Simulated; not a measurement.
Computed with DFT PBE, scalar-relativistic, plane waves, PAW. Settings: cutoff 420 eV, Γ-centred meshes spaced at most about 0.3 Å⁻¹ (2π included), Gaussian smearing. No spin polarisation in the final relaxations.

Temperature and zero-point effects are left out.

Two forms of Al5BN6 were relaxed alike.

1. Space group P-6m2 (No. 187), hexagonal, a = 3.053 Å, c = 27.409 Å. Al on a site of symmetry -6m2 has 3 N at 1.76 Å; Al on a site of symmetry 3m is surrounded by 3 N at 1.76 Å; Al on a second site of symmetry 3m is surrounded by 3 N at 1.76 Å; B has 3 N at 1.76 Å; N on a site of symmetry -6m2 is surrounded by 3 Al at 1.76 Å; 3 more sites not described.

2. Space group P-3m1 (No. 164), trigonal, a = 2.822 Å, c = 13.804 Å. Around Al on a site of symmetry 3m lie 6 N at 2.01 Å; around Al on a site of symmetry -3m lie 6 N at 2.01 Å; Al on a second site of symmetry 3m has 6 N at 2.01–2.02 Å; B is surrounded by 6 N at 1.91 Å; N on its first site has 6 Al at 2.01 Å; 2 more sites not described.

Question: Which form is favoured at zero pressure, and by what margin per atom?

Answer: Cell 2 is lower, by 185 meV/atom. Cell 1 has space group P-6m2 (No. 187), 18.4 Å³/atom and a gap of 1.62 eV on its mesh; cell 2 has Al and B ordered on rock salt sites, space group P-3m1 (No. 164), 7.9 Å³/atom and a gap of 2.75 eV. Counting B or N atoms around Al (for each partner element, those within 1.25 times its shortest distance or 1.15 times the sum of covalent radii, where it is the nearest in units of that sum or under 1.3), cell 1 has Al 3 and cell 2 has Al 6. Both come from invented guesses. A third cell relaxed alike, in P-6m2, lies 100 meV/atom below the lower of the two.

No dispersion correction is applied, so the spacing and binding between layers, chains or molecules are poorly described (P-6m2), and this can change margins and order among such cells. Kohn–Sham gaps at this level usually fall short of measured ones. Cells relaxed within their symmetry can be saddle points.

Run times: 3 of the runs behind this (PBE cell relaxation; inputs of 12 atoms) needed 28 s to 2 min of wall time each, on one thread of Intel Xeon Platinum 8259CL (Skylake/Cascade Lake). Launch command: `dft run input.yaml --threads 1 --pin off --max-ram 2560MiB --backend cpu --events-out ev --progress --plain --runs-dir out`. The hosts were shared, so the times are rough. The program was a development build.
